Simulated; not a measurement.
Eu2GeS4, a cell with some sites substituted

```xyz
14
Lattice="6.5861 0.0313 -0.0643 0.0317 6.6613 -0.0091 -2.5444 -0.0221 7.5248" Properties=species:S:1:pos:R:3 pbc="T T T"
Eu    4.6049    1.5724    0.3607
Eu   -0.5956    4.7889    7.0495
Eu    3.6585    1.3800    4.1660
Eu    0.5068    4.8659    3.2794
S    -0.5169    1.8715    2.8290
S     4.5634    5.2600    4.5833
S    -1.7113    1.8838    6.9008
S     5.7415    5.2222    0.6517
S     2.6761    3.3902    1.8117
S     1.3091    0.0160    5.5653
Ge    1.2187    1.7505    1.5037
Ge    2.7497    4.9808    5.9869
S     2.5566    6.5041    1.9887
S     1.4627    3.2751    5.6320
```

Level: PBE, with U_eff = 4.38 eV on Eu f (all-electron-ortho-atomic projectors), collinear spin; 420 eV; 3×3×3 Γ-centred mesh; gaussian occupations (width 0.2467 eV); the program, fixed geometry.

Magnetic state (reached from a saved solution, and it need not be the lowest): Eu1 up, Eu2 down, Eu3 up, Eu4 down.

**Moments.** Eu1 +6.83, Eu2 -6.81, Eu3 +6.84, Eu4 -6.85 μB of spin moment in small spheres round the atoms, which read low; net size 0.00 μB a cell.
**Band edges.** Within 0.7 eV of the edges, the states project mainly on Eu f (93 %) below the gap and on S p (38 %), Ge s (27 %) and Eu d (17 %) above it.
**Stress.** The pressure is 3.5 GPa (compression positive), so with the atoms held at these fractions the cell would first expand; the forces are large, so a full relaxation may end otherwise. The principal stresses 1.9, 2.6, 6.0 GPa differ, so its shape would change too.
**Forces.** The largest is on Ge11: 1.59 eV/Å, components (1.11, -1.08, 0.38). It makes 114° with the line to a nearest neighbour, S7 at 2.17 Å.
**Electronic structure.** The gap on the k mesh is 1.33 eV; the mesh may miss the band edges, so the true gap of this level can be smaller.

Origin: a cell with some sites substituted, so it need not be a known compound. Caveats: an odd or shifted mesh can miss the band edges, so this level's true gap may be smaller; atoms or cell far from equilibrium; wide smearing.

It took 120 s on 2 threads of Arm Neoverse V1 (shared host), peak memory 1.3 GiB, starting from a saved density. The time holds forces, stress, DOS, ELF.
